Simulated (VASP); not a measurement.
Input of a VASP 6.6.1 run:

File INCAR:

```
  PREC = Accurate
  ENCUT = 600
  EDIFF = 1E-8
  ISMEAR = 0
  SIGMA = 0.01
  LREAL = False
  LASPH = True
  NELM = 60
  ALGO = Fast
  ISIF = 3
  LWAVE = False
  LCHARG = False
  GGA = PS
  NBANDS = 11
  IBRION = 6
  NFREE = 2
  POTIM = 0.015
  NSW = 1
```

File KPOINTS:

```
Automatic mesh
0
Gamma
  12 12 12
```

File POSCAR:

```
Si
1.0
    0.0000000000      2.6532026038      2.6532026038
    2.6532026038      0.0000000000      2.6532026038
    2.6532026038      2.6532026038      0.0000000000
Si
2
Direct
    0.7500000000      0.7500000000      0.7500000000
    0.5000000000      0.5000000000      0.5000000000
```

Potentials or basis: VASP PAW PBE potentials, release 64 (Si).

Command:

```sh
$ cat potpaw_PBE.64/Si/POTCAR > POTCAR
$ mpirun -np 1 vasp_std > vasp.out
```

(1) Estimate the elastic constants C11, C12, C44.

(2) What does it give for the Voigt bulk modulus?

(3) What does it give for the highest phonon frequency at Γ?

## Answers

(1) 187, 95, 77 GPa.

(2) 126 GPa.

(3) 546 cm⁻¹.

Pressure term: the cell is under a pressure of 7.9 GPa, the mean of the first three numbers on the first "in kB" line of OUTCAR. By convention, VASP's IBRION = 6 tables give the curvature of the energy in logarithmic strain, while the moduli and stability follow from the slopes of stress against strain. In a stressed cell the two differ by the pressure in the nine constants of the upper-left block (C11, C12, …, C33). So 7.9 GPa was added to those nine, and the others, such as C44, are unchanged. That makes C11 187 GPa in place of 179, and the Voigt bulk modulus 126 GPa in place of 118.

Caveat: the cell is under stress, which shifts elastic constants; the PAW data sets were made with another functional, which shifts forces and pressure a little.

Cost: the PBEsol elastic-constant run behind this (2 atoms in its input) took 16 min of wall time on one MPI rank of Intel Xeon Platinum 8488C (Sapphire Rapids). The host was shared, so the time is rough.
